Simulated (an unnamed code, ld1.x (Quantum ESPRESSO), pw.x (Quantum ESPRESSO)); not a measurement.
**From atom to crystal: RRKJ potential for gold**

ld1.x (Quantum ESPRESSO) 7.5 input, shortened:

```
&input
   title='Au', zed=79., rel=1, dft='PBE', iswitch=3,
   config='[Xe] 4f14 5d10 6s0 6p1'
 /
 &inputp
   pseudotype=2, tm=.false., rho0=0.005, lloc=0,
   nlcc=.false.
 /
3
6P  2  1   1.00   0.00  3.50  3.50  0.0
5D  3  2  10.00   0.00  1.90  1.90  0.0
6S  1  0   0.00   0.00  1.70  1.70  0.0
 &test
   configts(1)='5d10 6s0 6p1'
 /
```

Atomic tests: cutoffs needed: 40 Ry and 45 Ry (the cutoffs (Ry, on a coarse ladder) from which the occupation-weighted sum of valence levels, in a spherical-Bessel basis at the reference potential, stays within 10 and 1 mRy of its value at 400 Ry); ghost test: no extra level below or beside the all-electron valence levels (p, d, s, f tested) (spherical-Bessel basis up to 400 Ry, 20 bohr box); largest excitation error: -471 meV (all-electron minus pseudo) for 5d7 6s0 6p0, out of 7 test configurations.

Crystal test: sc Au in pw.x 7.5, no spin, 12³ k-points, Fermi–Dirac smearing 0.01 Ry, cutoffs 55/220 Ry. The reference is all-electron LAPW (unnamed code) with the same functional, mesh and smearing; V0 and B0 come from Birch–Murnaghan fits to the pressures at five volumes. Errors are pseudo minus all-electron; Δ is the rms difference of the E(V) curves that follow from these fits, minima aligned, over ±6 % about the mean V0. Mesh and smearing are coarse, so the numbers serve the comparison and aren't converged zero-temperature values; the lattice is a test structure that the element need not adopt.

All-electron: a0 = 2.747 Å (V0 = 20.73 Å³/atom), B0 = 104.8 GPa.

Task: How far does the potential miss the all-electron equation of state?

Result: mean pressure error (GPa): +1.72; a0 (Å): 2.762; a0 error (%): +0.53; B0 error (%): -1.6; Δ (meV/atom): 7.6. The largest radius (3.50 bohr) exceeds half the bond length (2.60 bohr), so the spheres overlap, which is one possible source of error among others. This is a poor potential for the solid.

```json
{"V (Å³/atom)": "19.753", "P all-electron (GPa)": "5.83", "P pseudo (GPa)": "7.97"}
{"V (Å³/atom)": "20.273", "P all-electron (GPa)": "2.51", "P pseudo (GPa)": "4.41"}
{"V (Å³/atom)": "20.793", "P all-electron (GPa)": "-0.30", "P pseudo (GPa)": "1.39"}
{"V (Å³/atom)": "21.313", "P all-electron (GPa)": "-2.67", "P pseudo (GPa)": "-1.17"}
{"V (Å³/atom)": "21.833", "P all-electron (GPa)": "-4.67", "P pseudo (GPa)": "-3.33"}
```

Task: At the middle volume, how do free energy and pressure move when the wave cutoff is lowered (ecutrho kept at four times it)?

Result:

| cutoff (Ry) | shift of F (meV/atom) | shift of P (GPa) |
| --- | --- | --- |
| 25 | +8327.8 | -267.44 |
| 33 | +916.5 | -47.40 |
| 44 | +18.9 | -1.62 |

The run at the middle volume (84 k-points, 6 iterations) took about 6.4 s on one core of a shared host (Neoverse-V1, 32 threads, 247 GiB, load 20).
